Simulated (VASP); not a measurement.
# SnO₂: phonons on a machine-learned force field

SnO₂, P4_2/mnm (no. 136), 6 atoms in the cell. PBE, phonons by finite differences on a machine-learned force field; PAW potentials Sn, O (PBE set).

Atoms in the training cell: 24; Temperature the field is meant for (K): 700.

## Input

INCAR.step1:
```
SYSTEM = SnO2
  ML_LMLFF = .TRUE.
  ML_MODE = run
  LWAVE = .FALSE.
  LCHARG = .FALSE.
  IBRION = 2
  ISIF = 3
  NSW = 300
  EDIFFG = -1E-4
```

INCAR.step2:
```
SYSTEM = SnO2
  ML_LMLFF = .TRUE.
  ML_MODE = run
  LWAVE = .FALSE.
  LCHARG = .FALSE.
  IBRION = 6
  NFREE = 4
  POTIM = 0.015
  NSW = 1
  ISIF = 2
  LPHON_DISPERSION = .TRUE.
  PHON_NWRITE = -3
```

KPOINTS:
```
k-points
0
Gamma
  1 1 1
```

QPOINTS:
```
path GXMGZRAZ,XR,MA
10
line-mode
reciprocal
 0.0000000000  0.0000000000  0.0000000000  G
 0.0000000000  0.5000000000  0.0000000000  X

 0.0000000000  0.5000000000  0.0000000000  X
 0.5000000000  0.5000000000  0.0000000000  M

 0.5000000000  0.5000000000  0.0000000000  M
 0.0000000000  0.0000000000  0.0000000000  G

 0.0000000000  0.0000000000  0.0000000000  G
 0.0000000000  0.0000000000  0.5000000000  Z

 0.0000000000  0.0000000000  0.5000000000  Z
 0.0000000000  0.5000000000  0.5000000000  R

 0.0000000000  0.5000000000  0.5000000000  R
 0.5000000000  0.5000000000  0.5000000000  A

 0.5000000000  0.5000000000  0.5000000000  A
 0.0000000000  0.0000000000  0.5000000000  Z

 0.0000000000  0.5000000000  0.0000000000  X
 0.0000000000  0.5000000000  0.5000000000  R

 0.5000000000  0.5000000000  0.0000000000  M
 0.5000000000  0.5000000000  0.5000000000  A
```

POSCAR.step1:
```
SnO2
1.0
    4.7380000000      0.0000000000      0.0000000000
    0.0000000000      4.7380000000      0.0000000000
    0.0000000000      0.0000000000      3.1865000000
Sn O
2 4
Direct
    0.5000000000      0.5000000000      0.5000000000
    0.0000000000      0.0000000000      0.0000000000
    0.8071000000      0.1929000000      0.5000000000
    0.6929000000      0.6929000000      0.0000000000
    0.1929000000      0.8071000000      0.5000000000
    0.3071000000      0.3071000000      0.0000000000
```

POSCAR.step2:
```
SnO2
1.0
   18.9520000000      0.0000000000      0.0000000000
    0.0000000000     18.9520000000      0.0000000000
    0.0000000000      0.0000000000     19.1190000000
Sn O
192 384
Direct
    0.1250000000      0.1250000000      0.0833333333
    0.1250000000      0.1250000000      0.2500000000
    0.1250000000      0.1250000000      0.4166666667
    0.1250000000      0.1250000000      0.5833333333
    0.1250000000      0.1250000000      0.7500000000
    0.1250000000      0.1250000000      0.9166666667
    0.1250000000      0.3750000000      0.0833333333
    0.1250000000      0.3750000000      0.2500000000
    0.1250000000      0.3750000000      0.4166666667
    0.1250000000      0.3750000000      0.5833333333
    0.1250000000      0.3750000000      0.7500000000
    0.1250000000      0.3750000000      0.9166666667
    0.1250000000      0.6250000000      0.0833333333
    0.1250000000      0.6250000000      0.2500000000
    0.1250000000      0.6250000000      0.4166666667
    0.1250000000      0.6250000000      0.5833333333
    0.1250000000      0.6250000000      0.7500000000
    0.1250000000      0.6250000000      0.9166666667
    0.1250000000      0.8750000000      0.0833333333
    0.1250000000      0.8750000000      0.2500000000
    0.1250000000      0.8750000000      0.4166666667
    0.1250000000      0.8750000000      0.5833333333
    0.1250000000      0.8750000000      0.7500000000
    0.1250000000      0.8750000000      0.9166666667
    0.3750000000      0.1250000000      0.0833333333
    0.3750000000      0.1250000000      0.2500000000
    0.3750000000      0.1250000000      0.4166666667
    0.3750000000      0.1250000000      0.5833333333
    0.3750000000      0.1250000000      0.7500000000
    0.3750000000      0.1250000000      0.9166666667
    0.3750000000      0.3750000000      0.0833333333
    0.3750000000      0.3750000000      0.2500000000
    0.3750000000      0.3750000000      0.4166666667
    0.3750000000      0.3750000000      0.5833333333
    0.3750000000      0.3750000000      0.7500000000
    0.3750000000      0.3750000000      0.9166666667
    0.3750000000      0.6250000000      0.0833333333
    0.3750000000      0.6250000000      0.2500000000
    0.3750000000      0.6250000000      0.4166666667
    0.3750000000      0.6250000000      0.5833333333
    0.3750000000      0.6250000000      0.7500000000
    0.3750000000      0.6250000000      0.9166666667
    0.3750000000      0.8750000000      0.0833333333
    0.3750000000      0.8750000000      0.2500000000
    0.3750000000      0.8750000000      0.4166666667
    0.3750000000      0.8750000000      0.5833333333
    0.3750000000      0.8750000000      0.7500000000
    0.3750000000      0.8750000000      0.9166666667
    0.6250000000      0.1250000000      0.0833333333
    0.6250000000      0.1250000000      0.2500000000
    0.6250000000      0.1250000000      0.4166666667
    0.6250000000      0.1250000000      0.5833333333
    0.6250000000      0.1250000000      0.7500000000
    0.6250000000      0.1250000000      0.9166666667
    0.6250000000      0.3750000000      0.0833333333
    0.6250000000      0.3750000000      0.2500000000
    0.6250000000      0.3750000000      0.4166666667
    0.6250000000      0.3750000000      0.5833333333
    0.6250000000      0.3750000000      0.7500000000
    0.6250000000      0.3750000000      0.9166666667
    0.6250000000      0.6250000000      0.0833333333
    0.6250000000      0.6250000000      0.2500000000
    0.6250000000      0.6250000000      0.4166666667
    0.6250000000      0.6250000000      0.5833333333
    0.6250000000      0.6250000000      0.7500000000
    0.6250000000      0.6250000000      0.9166666667
    0.6250000000      0.8750000000      0.0833333333
    0.6250000000      0.8750000000      0.2500000000
    0.6250000000      0.8750000000      0.4166666667
[... 455 lines left out ...]
    0.3267750000      0.8267750000      0.3333333333
    0.3267750000      0.8267750000      0.5000000000
    0.3267750000      0.8267750000      0.6666666667
    0.3267750000      0.8267750000      0.8333333333
    0.5767750000      0.0767750000      0.0000000000
    0.5767750000      0.0767750000      0.1666666667
    0.5767750000      0.0767750000      0.3333333333
    0.5767750000      0.0767750000      0.5000000000
    0.5767750000      0.0767750000      0.6666666667
    0.5767750000      0.0767750000      0.8333333333
    0.5767750000      0.3267750000      0.0000000000
    0.5767750000      0.3267750000      0.1666666667
    0.5767750000      0.3267750000      0.3333333333
    0.5767750000      0.3267750000      0.5000000000
    0.5767750000      0.3267750000      0.6666666667
    0.5767750000      0.3267750000      0.8333333333
    0.5767750000      0.5767750000      0.0000000000
    0.5767750000      0.5767750000      0.1666666667
    0.5767750000      0.5767750000      0.3333333333
    0.5767750000      0.5767750000      0.5000000000
    0.5767750000      0.5767750000      0.6666666667
    0.5767750000      0.5767750000      0.8333333333
    0.5767750000      0.8267750000      0.0000000000
    0.5767750000      0.8267750000      0.1666666667
    0.5767750000      0.8267750000      0.3333333333
    0.5767750000      0.8267750000      0.5000000000
    0.5767750000      0.8267750000      0.6666666667
    0.5767750000      0.8267750000      0.8333333333
    0.8267750000      0.0767750000      0.0000000000
    0.8267750000      0.0767750000      0.1666666667
    0.8267750000      0.0767750000      0.3333333333
    0.8267750000      0.0767750000      0.5000000000
    0.8267750000      0.0767750000      0.6666666667
    0.8267750000      0.0767750000      0.8333333333
    0.8267750000      0.3267750000      0.0000000000
    0.8267750000      0.3267750000      0.1666666667
    0.8267750000      0.3267750000      0.3333333333
    0.8267750000      0.3267750000      0.5000000000
    0.8267750000      0.3267750000      0.6666666667
    0.8267750000      0.3267750000      0.8333333333
    0.8267750000      0.5767750000      0.0000000000
    0.8267750000      0.5767750000      0.1666666667
    0.8267750000      0.5767750000      0.3333333333
    0.8267750000      0.5767750000      0.5000000000
    0.8267750000      0.5767750000      0.6666666667
    0.8267750000      0.5767750000      0.8333333333
    0.8267750000      0.8267750000      0.0000000000
    0.8267750000      0.8267750000      0.1666666667
    0.8267750000      0.8267750000      0.3333333333
    0.8267750000      0.8267750000      0.5000000000
    0.8267750000      0.8267750000      0.6666666667
    0.8267750000      0.8267750000      0.8333333333
```

Commands (each step's output is kept before the next begins):
```
cat potpaw_PBE.64/Sn/POTCAR potpaw_PBE.64/O/POTCAR > POTCAR
cp ../ML_FF.fit ML_FF
cp INCAR.step1 INCAR
cp POSCAR.step1 POSCAR
mpirun -np 1 vasp_gam > vasp.out
cp INCAR.step2 INCAR
cp POSCAR.step2 POSCAR
mpirun -np 8 vasp_gam > vasp.out
```

## Result

- Highest frequency (cm⁻¹): 769
- Lowest frequency, negative if imaginary (cm⁻¹): 0.0
- Atoms in the supercell: 576

Frequencies at the named points (cm⁻¹):

| Point | Frequencies |
|---|---|
| G | -0, -0, 0, 25, 144, 203, 203, 282, 282, 341, 485, 485, 490, 568, 619, 619, 643, 763 |
| X | 109, 109, 143, 143, 194, 194, 231, 231, 310, 310, 474, 474, 544, 544, 613, 613, 745, 745 |
| M | 77, 77, 115, 115, 215, 215, 222, 222, 355, 355, 480, 480, 539, 539, 635, 635, 757, 757 |
| Z | 136, 136, 190, 190, 228, 228, 246, 246, 315, 315, 570, 570, 583, 583, 623, 623, 720, 720 |
| R | 129, 129, 159, 159, 217, 217, 253, 253, 341, 341, 512, 512, 575, 575, 649, 649, 746, 746 |
| A | 109, 109, 198, 198, 226, 226, 251, 251, 316, 316, 540, 540, 583, 583, 596, 596, 741, 741 |

Limits: The field has no long-range dipole term, so there is no LO-TO splitting; the phonons are those of the given lattice: the second step repeats it, not the cell that the first step relaxed.

VASP 6.6.1 took 42 s on 8 cores (Intel Xeon 6975P-C (Granite Rapids)), a shared host.
